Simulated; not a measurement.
TlCl, CsCl type, relaxed with r2SCAN in a PAW code. The symmetry is Pm-3m (No. 221, cubic); a = 3.839 Å in the conventional setting, 28.29 Å³ an atom. Tl is surrounded by 8 Cl at 3.32 Å; Cl is surrounded by 8 Tl at 3.32 Å.

The axes x, y and z are those of this cell:
```
CELL_PARAMETERS angstrom
3.83883 0.00000 0.00000
0.00000 3.83883 0.00000
0.00000 0.00000 3.83883
ATOMIC_POSITIONS crystal
Tl 0.00000 0.00000 0.00000
Cl 0.50000 0.50000 0.50000
```

Unstrained: PBE gives a direct gap of 2.084 eV at X. With r2SCAN the gap is 2.508 eV and direct, at X. HSE06 gives a direct gap of 2.848 eV at X. Meshes: PBE 6×6×6, r2SCAN 6×6×6, HSE06 4×4×4. Strains are changes of length per length, and xy shears are angles. After each strain the atoms were relaxed again with r2SCAN within the symmetry that the strain leaves, so tilts or polar shifts that break it weren't tested; points keep the names that they have in the unstrained zone. (Simulation; spin polarisation is off.)

Problem. Apply uniaxial +3.66 % along [111], other directions held. How far does the gap move, against the unstrained cell?

Solution. PBE: the gap goes from 2.084 to 2.163 eV (+0.079 eV). r2SCAN: the gap goes from 2.508 to 2.583 eV (+0.075 eV). HSE06: the gap goes from 2.848 to 2.945 eV (+0.097 eV). The r2SCAN energy rises by 4.1 meV an atom.

Problem. Apply xy shear, engineering strain (angle) -3.51 %. How far does the gap move, against the unstrained cell?

Solution. PBE: the gap goes from 2.084 to 2.073 eV (-0.011 eV). r2SCAN: the gap goes from 2.508 to 2.496 eV (-0.012 eV). HSE06: the gap goes from 2.848 to 2.835 eV (-0.013 eV). The r2SCAN energy rises by 1.0 meV an atom.

Problem. Apply epitaxial +1.1 % in the plane normal to [111], free normal strain -1.10 %. How far does the gap move, against the unstrained cell?

Solution. PBE: the gap goes from 2.084 to 2.107 eV (+0.023 eV). r2SCAN: the gap goes from 2.508 to 2.530 eV (+0.022 eV). HSE06: the gap goes from 2.848 to 2.876 eV (+0.028 eV). The r2SCAN energy rises by 0.8 meV an atom.

Spin-orbit coupling is left out; in compounds of Pb, Bi, Tl or Hg it can lower a gap by up to about 1 eV, split its edges or invert the bands.

The meshes of the hybrids are coarse, so their gaps aren't converged to the digits shown.

Wall-clock times with 2 atoms in the input: PBE band structure, 1.1 s on 2 threads; PBE single point (3 runs), 1.3 to 1.8 s each on 4 threads; r2SCAN single point (4 runs), 1.6 to 3.6 s each on 2 to 4 threads; r2SCAN relaxation, 5.4 s on 2 threads; PBE relaxation, 6.6 s on 2 threads; HSE06 single point (4 runs), 20 to 23 s each on 2 to 4 threads. They ran on Arm Neoverse N1 or Intel Xeon Platinum 8488C (Sapphire Rapids). Launch command of the longest: `dft run input.yaml --threads 4 --pin off --max-ram 3686MiB --backend cpu --events-out ev --progress --plain --runs-dir out`. The times give a sense of scale, and aren't a controlled comparison. The hosts were shared with other jobs. The program was a development build.
